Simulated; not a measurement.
## Structures of CaSb$_{3}$: which is lowest?

Plane-wave DFT with scalar-relativistic PAW potentials, cutoff 420 eV, Γ-centred meshes chosen by cell and gap, Gaussian smearing with energies taken to zero width. Every cell was relaxed (cell and atoms) in a run of its own, within the symmetry of its start. Functional: PBE.

Relaxed structures (starts from databases or built by putting these elements on another compound's sites):
A. Pm-3n, 8 atoms in the computed cell, a = 6.091 Å; sites (symmetry × multiplicity) Ca m-3. × 2, Sb -4m.2 × 6; start: built
B. Fm-3m, 4 atoms in the computed cell, a = 7.724 Å; sites (symmetry × multiplicity) Ca m-3m × 4, Sb -43m × 8 + m-3m × 4; start: built
C. R-3c, 8 atoms in the computed cell, a = 8.265 Å, c = 11.766 Å; sites (symmetry × multiplicity) Ca -3. × 6, Sb .2 × 18; start: built

Rank them by energy. Could pressure change the order?

| structure | group | E − E(lowest) (meV/atom) | V (Å³/atom) | gap on mesh (eV) |
| --- | --- | --- | --- | --- |
| C | R-3c | 0.0 | 29.00 | 0.00 |
| A | Pm-3n | 45 | 28.25 | 0.00 |
| B | Fm-3m | 83 | 28.80 | 0.00 |

C is lowest, 45 meV/atom under A. The two lowest differ in volume by under 3 %, too little for a first-order estimate of what pressure does to that pair (other pairs aren't weighed here); with rigid cells even 3 % in favour of the higher one would need about 8 GPa. Other structures may lie lower than all of these, and vibrations aren't counted.

Spin-orbit coupling is left out, which matters for the bands of heavy elements.

Time and hardware: 3 timed runs behind this (PBE cell relaxation; inputs of 4 to 8 atoms) took 41 s to 2.4 min of wall time each, on one thread of Arm Neoverse V2. Launch command: `dft run input.yaml --threads 1 --pin off --max-ram 2560MiB --backend cpu --events-out ev --progress --plain --runs-dir out`. The hosts were shared with other jobs. The program was a development build.
